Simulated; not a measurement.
A single-point run of the program (plane waves, PAW) on an ordered 8-atom cell of GaBAs₂ on the zincblende lattice (R3m), with the lines that name the functional removed. The cell was relaxed beforehand with r2SCAN.

```cif
data_structure
_symmetry_space_group_name_H-M 'P 1'
_symmetry_Int_Tables_number 1
_cell_length_a 12.4208
_cell_length_b 12.4208
_cell_length_c 12.4208
_cell_angle_alpha 17.113
_cell_angle_beta 17.113
_cell_angle_gamma 17.113
_cell_volume 144.76
loop_
_atom_site_label
_atom_site_type_symbol
_atom_site_fract_x
_atom_site_fract_y
_atom_site_fract_z
_atom_site_occupancy
B1 B 0.99636 0.99636 0.99636 1
B2 B 0.25558 0.25558 0.25558 1
Ga1 Ga 0.50477 0.50477 0.50477 1
Ga2 Ga 0.74581 0.74581 0.74581 1
As1 As 0.31196 0.31196 0.31196 1
As2 As 0.57126 0.57126 0.57126 1
As3 As 0.81154 0.81154 0.81154 1
As4 As 0.05272 0.05272 0.05272 1
```

```
scf.n_extra_bands = 6 over 46 filled bands (N_el = 92.0): the run solves 52 bands
Pseudopotential: B, paw, valence charge 3, recommended cutoff 500 eV
Pseudopotential: Ga, paw, valence charge 13, recommended cutoff 500 eV
Pseudopotential: As, paw, valence charge 15, recommended cutoff 500 eV
Crystal: 8 atoms, lattice volume = 144.758 Å³
Basis set: ecut = 500 eV, 3699 PW (Γ), FFT grids on a1−a2, a2, −a2+a3
Symmetry: 6 space group operations
Space group: R3m (ITA 160)
k-points: 65 of 512 (time reversal used)
SCF converged after 8 iterations
Free energy (F): -27352.499176 eV
Fermi energy:    9.716017 eV
--- Forces (eV/Å), atoms counted from 1 ---
  atom   1  B       0.00000      0.00000    -0.00011
  atom   2  B       0.00000      0.00000      0.00239
  atom   3  Ga      0.00000      0.00000    -0.00083
  atom   4  Ga      0.00000      0.00000    -0.00110
  atom   5  As      0.00000      0.00000    -0.00181
  atom   6  As      0.00000      0.00000    -0.00036
  atom   7  As      0.00000      0.00000      0.00111
  atom   8  As      0.00000      0.00000      0.00071
--- Stress (GPa, compression-positive) ---
       -0.003790       0.000000       0.000000
        0.000000      -0.003790       0.000000
        0.000000       0.000000      -0.004285
  P = ⅓ Tr σ = -0.0040 GPa (-0.040 kbar)
--- Band table (eV; the first three rows and the last of 65) ---
  k-point 0: bands = […, 7.9515, 8.8374, 9.0171, 9.0171, 9.7160, 9.7160, 10.1588, 10.6238, 11.7879, 12.3802, …]
  k-point 1: bands = […, 7.6248, 7.7330, 8.0266, 8.7492, 8.7578, 9.3158, 11.0804, 11.3584, 12.0998, 12.7287, …]
  k-point 2: bands = […, 6.0025, 6.6590, 6.9888, 8.0153, 8.1134, 8.6289, 10.8934, 11.4101, 12.1328, 12.3175, …]
  k-point 64: bands = […, 7.9258, 7.9258, 9.1531, 9.1531, 9.5660, 9.5660, 10.1467, 10.7482, 12.4559, 12.5179, …]
```

The file bands.tsv (bands near the Fermi energy, numbered from 0, rounded):
```tsv
# k_distance	band_41	band_42	band_43	band_44	band_45	band_46	band_47	band_48	band_49
# fermi_ev = 9.716017
# [0, 0, 0] at k_distance = 0.000000
# [-0.5, -0.5, -0.5] at k_distance = 0.256748
# [-0.5, -0.1717355402, -0.8282644598] at k_distance = 1.372839
# [-0.1717355402, 0.1717355402, -0.5] at k_distance = 1.546587
# [0, 0, -0.5] at k_distance = 2.130484
# [0, 0.3358677701, -0.3358677701] at k_distance = 2.707881
# [-0.3358677701, 0, -0.6641322299] at k_distance = 2.879696
# [-0.5, 0, -0.5] at k_distance = 3.437741
# levels_relative_to = fermi_ev
0.000	-0.879	-0.699	-0.699	0.000	0.000	0.443	0.908	2.072	2.664
0.257	-1.790	-0.563	-0.563	-0.150	-0.150	0.431	1.032	2.740	2.802
1.373	-4.773	-3.713	-3.608	-3.376	-3.075	1.902	2.159	2.881	3.459
1.547	-4.773	-3.713	-3.608	-3.376	-3.075	1.902	2.159	2.881	3.459
2.130	-3.485	-3.414	-3.178	-2.321	-1.815	0.777	1.526	2.038	2.259
2.708	-4.767	-3.784	-3.523	-3.429	-3.038	1.814	2.472	2.503	3.857
2.880	-4.767	-3.784	-3.523	-3.429	-3.038	1.814	2.472	2.503	3.857
3.438	-3.961	-3.316	-2.564	-2.229	-1.632	0.797	0.974	1.077	2.045
```
In order the rows are Γ, T, H₂, H₀, L, S₀, S₂, F.

Task: Which level of theory was used?
A. LDA
B. PBE
C. r2SCAN
D. r2SCANh

Result: C. r2SCAN. The cutoff of 500 eV is the one that these potentials recommend for a meta-GGA. There is no exchange loop, so no exact exchange. The stress vanishes on a cell relaxed with r2SCAN. With r2SCAN the valence top lies at Γ and the conduction bottom at T, 0.43 eV higher; the smallest vertical gap, at Γ, is 0.44 eV. Least and direct gap differ so little that the kind isn't settled. Within one family of functionals the choice rests on the size of the gap and stress, not on a line of the log.

Command: `dft run input.yaml --threads 4 --pin off --max-ram 6451MiB --backend cpu --events-out ev --progress --plain --runs-dir out`. It took 45 s on 4 threads of AMD EPYC (Zen 3), on a shared host, load about 0.9 per core; peak host memory 1.1 GiB.

Simulation only: spin-unpolarised, and no claim that this is the phase found in nature.

Spin-orbit coupling is left out.
